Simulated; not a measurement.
# What a trial cell of FeCo₃ relaxes into

Theory: DFT r2SCAN, scalar-relativistic, plane waves, PAW.

FeCo₃ was placed on the BiF3 (D0_3) structure type (Fm-3m, No. 225), with Fe in place of Bi, Co in place of F, at a guessed volume.

The final relaxation ran on this input, with the default PAW datasets:

```yaml
crystal:
  lattice:
    - [0.0, 2.8163953949, 2.8163953949]
    - [2.8163953949, 0.0, 2.8163953949]
    - [2.8163953949, 2.8163953949, 0.0]
  atoms:
    - { symbol: Fe, position: [0.0, 0.0, 0.0], spin: 3.24 }
    - { symbol: Co, position: [0.5, 0.5, 0.5], spin: 2.24 }
    - { symbol: Co, position: [0.25, 0.25, 0.25], spin: 2.24 }
    - { symbol: Co, position: [0.75, 0.75, 0.75], spin: 2.24 }
basis:
  ecutwfc: 500
kpoints:
  mp_grid: { grid: [14, 14, 14] }
hamiltonian:
  xc: r2scan
scf:
  occupations: { method: gaussian, width: 0.1 }
output:
  forces: true
  stress: true
  eigenvalues: true
  populations: true
magnetization:
  spin_polarized: true
relax:
  adjacent_minimum: "off"
  f_tol: 0.01
  max_steps: 80
  cell: { stress_tol: 0.05 }
```

Launched as:

```bash
dft run input.yaml --threads 1 --pin off --max-ram 3072MiB --backend cpu --events-out ev --progress --plain --runs-dir out
```

It took 4.3 min on 1 thread of Arm Neoverse V1 (shared host), peak memory 0.8 GiB.

The program printed at the end:

```
SCF converged after 11 iterations
Stability not checked: this state was not tested for a lower state beside it, because the mixer in use, unlike msr1, does not test its closes by its own steps (another_mixer; see scf.mixing.algorithm and scf.lower_state_search)
Magnetization: 8.5659 μB (37.7829 up, 29.2171 down)
Absolute magnetization: 9.6185 μB (∫|ρ↑−ρ↓|, with the PAW one-centre terms)
Spin contamination: 0.2988 ħ² per cell (⟨S²⟩ above its minimum at these occupations)
Per-site moments (μB) at R_I (Å): [(2.941467, 1.006173), (2.077350, 1.006173), (2.010844, 1.006173), (2.010844, 1.006173)]
Free energy (F): -19880.893625 eV
Harris-Foulkes:  -19880.893625 eV  (|F-HF|=3.64e-12)
Internal energy: -19880.875974 eV  (E = F + TS)
E sigma→0 (E₀):  -19880.884799 eV
Entropy (-TS):   -0.017652 eV (-4.413 meV/atom)
Fermi energy:    18.818935 eV
--- Per-component energies (eV) ---
  E_band       = -1069.303983
  E_kinetic    = 1707.165703
  E_local      = -10672.541952  (includes V_loc(G=0)·N_el)
  E_nonlocal   = 1591.399239
  E_hartree    = 4473.318750
  E_xc         = -585.600471
  E_vxc        = -856.965150  (∫ρ·V_xc dr)
  E_paw        = -5949.843713  (= ΣΔE_a)
  E_vpaw       = -1841.139904  (= ΣTr[D̂ρ^β])
  E_aug_tail   = 0.000378  (compensation charges beyond the density's cutoff)
  E_vtau       = 56.140243  (kinetic-family band-sum trace: ∫τ·v_τ [+ j·A + Jᵃ·Aᵃ] dr)
  E_ewald      = -10443.598815
  E_core_change = -1.175094  (= ΣΔE_core)
  E_smearing   = -0.017652  (= −TS)
  E_closure    = 0.000000  (closes the sum)
  Σ components = -19880.893625   (vs F -19880.893625, Δ=0.00e0)
--- Forces (eV/Å), atoms counted from 1 ---
  atom   1  Fe     0.00000000     0.00000000     0.00000000
  atom   2  Co     0.00000000     0.00000000     0.00000000
  atom   3  Co     0.00000000     0.00000000     0.00000000
  atom   4  Co     0.00000000     0.00000000     0.00000000
  max |Σ_I F_I| component: 2.31e-17 eV/Å
--- Stress (GPa, compression-positive) ---
        0.025499       0.000000       0.000000
        0.000000       0.025499       0.000000
        0.000000       0.000000       0.025499
  P = ⅓ Tr σ = 0.0255 GPa (0.255 kbar)
  k-point 0 ↑: bands = ["-82.2472", "-82.0204", "-82.0152", "-74.1319", "-44.0556", "-44.0556", "-44.0556", "-43.8367", "-43.8367", "-43.8367", "-43.7812", "-43.7812", "-43.7812", "-38.8181", "-38.8181", "-38.8181", "9.0509", "12.4669", "12.4669", "14.0443", "14.0443", "14.0443", "14.2458", "14.2458", "14.2458", "14.9258", "14.9258", "14.9258", "15.7644", "15.7644", "15.9433", "15.9433", "16.1867", "16.1867", "17.1632", "17.1632", "17.1632", "26.4654", "26.4654", "26.4654", "26.4926", "26.4926", "26.4926", "28.1523", "28.1523", "28.1523", "28.5184"]
  k-point 1 ↑: bands = ["-82.2470", "-82.0205", "-82.0153", "-74.1319", "-44.0561", "-44.0561", "-44.0557", "-43.8360", "-43.8360", "-43.8351", "-43.7828", "-43.7814", "-43.7814", "-38.8182", "-38.8181", "-38.8181", "9.1331", "12.4997", "12.4997", "13.9257", "14.0119", "14.0119", "14.2790", "14.2790", "14.3331", "14.9123", "14.9123", "14.9724", "15.7586", "15.7586", "15.9451", "15.9451", "16.1850", "16.1850", "17.0571", "17.1466", "17.1466", "24.8053", "25.7899", "25.7899", "27.2856", "27.2856", "27.3762", "27.9661", "27.9661", "28.1186", "28.9984"]
  k-point 2 ↑: bands = ["-82.2466", "-82.0205", "-82.0156", "-74.1320", "-44.0575", "-44.0575", "-44.0559", "-43.8340", "-43.8340", "-43.8305", "-43.7874", "-43.7821", "-43.7821", "-38.8185", "-38.8180", "-38.8180", "9.3768", "12.5962", "12.5962", "13.7626", "13.9612", "13.9612", "14.3272", "14.3272", "14.4004", "14.8686", "14.8686", "15.1110", "15.7459", "15.7459", "15.9520", "15.9520", "16.1823", "16.1823", "16.7574", "17.0983", "17.0983", "23.1127", "25.2373", "25.2373", "27.3810", "27.4536", "27.4536", "28.0196", "28.2464", "28.2464", "29.7328"]
  k-point 103 ↓: bands = ["-78.9056", "-78.7193", "-78.7184", "-69.6344", "-40.8161", "-40.7900", "-40.7741", "-40.6134", "-40.5528", "-40.5518", "-40.5464", "-40.5426", "-40.5372", "-34.3685", "-34.3673", "-34.3653", "13.6159", "13.6221", "13.8449", "13.8832", "16.3508", "16.3657", "16.6386", "16.7058", "16.9268", "16.9363", "16.9685", "17.0663", "18.7199", "18.8714", "19.0574", "19.0768", "19.2374", "19.9850", "20.1455", "20.1850", "20.6572", "20.7069", "21.0085", "21.2449", "28.9102", "28.9677", "30.4887", "30.6160", "36.7559", "36.9482", "37.3383"]
--- Relaxed structure (2 steps of the walk, 2 accepted, 1 SCFs on fresh bases) ---
  F+E_penalty+E_count = -19880.89362525 eV   max|allowed force component| = 7.922e-17 eV/Å   (the final SCF, on the basis selected at the relaxed cell)
  cell:  # Å, volume = 44.6873 Å³
    - [0.000000, 2.816554, 2.816554]
    - [2.816554, 0.000000, 2.816554]
    - [2.816554, 2.816554, 0.000000]
  atoms:
    - { symbol: Fe, position: [0.000000, 0.000000, 0.000000] }
    - { symbol: Co, position: [0.5, 0.5, 0.5] }
    - { symbol: Co, position: [0.25, 0.25, 0.25] }
    - { symbol: Co, position: [0.750000, 0.750000, 0.750000] }
--- Löwdin populations: 4 sites ---
  site symbol q [e]    m [muB]
     0     Fe     15.7413     2.9885
     1     Co     16.7142     2.0411
     2     Co     16.7368     1.9931
     3     Co     16.7368     1.9931
  spilling = 0.015983 (of n_electrons = 67.000000)
```

Absolute energies hang on the potentials; compare differences alone.

The result has space group Fm-3m (No. 225). Around Fe lie 8 Co at 2.44 Å and 6 Co at 2.82 Å; Co on Wyckoff site b (1 atom of the primitive cell) has 8 Co at 2.44 Å and 6 Fe at 2.82 Å; around Co on Wyckoff site c (2 atoms of the primitive cell) lie 4 Co at 2.44 Å, 4 Fe at 2.44 Å and 6 Co at 2.82 Å.

Against the elements it lies at -0.10 eV/atom. Formation energies are uncorrected and refer to the elements' standard structures at the same level.

The k mesh leaves about 4 meV/atom of noise in metals. The magnetic state reached may not be the lowest.

Symmetry constrained the relaxation, so the result can be a saddle point.